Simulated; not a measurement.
## As, bcc: geometry optimisation

Theory: DFT, BLYP, plane waves (420 eV) with PAW, scalar-relativistic. (PAW data from PBE, frozen cores regenerated.)

k-point mesh 13×13×13, Fermi-Dirac smearing 0.1 eV, no spin polarisation. Cell and atoms relax.

Starting structure:

```yaml
crystal:
  lattice:
    - [-1.6601131187, 1.6601131187, 1.6601131187]
    - [1.6601131187, -1.6601131187, 1.6601131187]
    - [1.6601131187, 1.6601131187, -1.6601131187]
  atoms:
    - { symbol: As, position: [0.0, 0.0, 0.0] }
hamiltonian:
  xc: blyp
  pseudopotentials:
    kind: paw
    paw:
      As: "pseudopotentials/As.paw"
basis:
  ecutwfc: 420
  fft_grid_basis: typed
kpoints:
  mp_grid: { grid: [13, 13, 13], shift: [0, 0, 0] }
magnetization:
  spin_polarized: false
scf:
  occupations: { method: fermi_dirac, width: 0.1 }
relax:
  max_steps: 60
  f_tol: 0.01
  cell: {}
```

Task: The pressure at the start is 11.8 GPa. By how much does the volume change?

Result: From 18.30 to 21.08 Å³ per atom, 15.2 %. The final cell has a = 3.481 Å.

Task: How much energy does the relaxation gain?

Result: 91.0 meV per atom.

Path of the relaxation (the plane waves are chosen anew near the end, which can shift the energy a little):

| step | E − E(final) (meV/atom) | V (Å³/atom) | P (GPa) | max force (eV/Å) |
| --- | --- | --- | --- | --- |
| 0 | 91.01 | 18.301 | 11.82 | 0.000 |
| 1 | 0.93 | 21.110 | -0.09 | 0.000 |
| 2 | 0.92 | 21.085 | -0.02 | 0.000 |
| 3 | 0.00 | 21.085 | 0.03 | 0.000 |

Cost: the BLYP relaxation behind this took 1.3 s on 2 threads (processor not recorded). The program was a development build.
